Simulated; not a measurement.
A trial cell of Sc₂Al₃N₅, before relaxation:

```
CELL_PARAMETERS angstrom
-1.68448 1.68448 11.91108
1.68448 -1.68448 11.91108
1.68448 1.68448 -11.91108
ATOMIC_POSITIONS crystal
Sc 0.60000 0.60000 0.00000
Sc 0.40000 0.40000 0.00000
Al 0.00000 0.00000 0.00000
Al 0.20000 0.20000 0.00000
Al 0.80000 0.80000 0.00000
N 0.10000 0.10000 0.00000
N 0.70000 0.70000 0.00000
N 0.30000 0.30000 0.00000
N 0.90000 0.90000 0.00000
N 0.50000 0.50000 0.00000
```

Method: DFT PBE, scalar-relativistic, plane waves, PAW. Cutoff 420 eV, Gaussian smearing, Γ-centred meshes. Cell and atoms relax first on a coarse mesh and then on a converged one. In between, the cell is made exact in the group found at 0.06 Å. The steps can't lower the symmetry of their start. No spin polarisation.

A guess keeps its type if space group and coordination stay and the shape of the cell changes little (axis ratios within about 15 %, angles within 6°); the volume may change.

Task: Does it keep its structure type, or change into something else?

Result: It keeps its type. The symmetry stays I4/mmm (No. 139). The volume per atom shrinks by 27.2 %, from 13.5 to 9.8 Å³. The shortest distance goes from 2.38 Å (Al–N and Sc–N) to 1.96 Å (Al–N). The ratio c/a of the conventional cell changes by a factor of 0.99. Counting neighbours within 15 % of an atom's shortest distance, the start has Al 6, N 6, Sc 6 and the end Al 6, N 6, Sc 6.

The last run used a 12×12×12 mesh for its 10-atom cell and Gaussian smearing of 0.02 eV. A structure relaxed within its symmetry needn't be a true minimum.

Wall-clock times with 10 atoms in the input, where recorded: PBE single point, 16 s; PBE cell relaxation (2 runs), 63 s to 2.4 min each. They ran on 4 threads of Intel Xeon at 2.5 GHz (Skylake/Cascade Lake). Launch command: `dft run input.yaml --threads 4 --pin off --max-ram 8192MiB --backend cpu --events-out ev --progress --plain --runs-dir out`. This isn't a like-for-like benchmark. The hosts were shared, so the times are rough. The program was a development build.
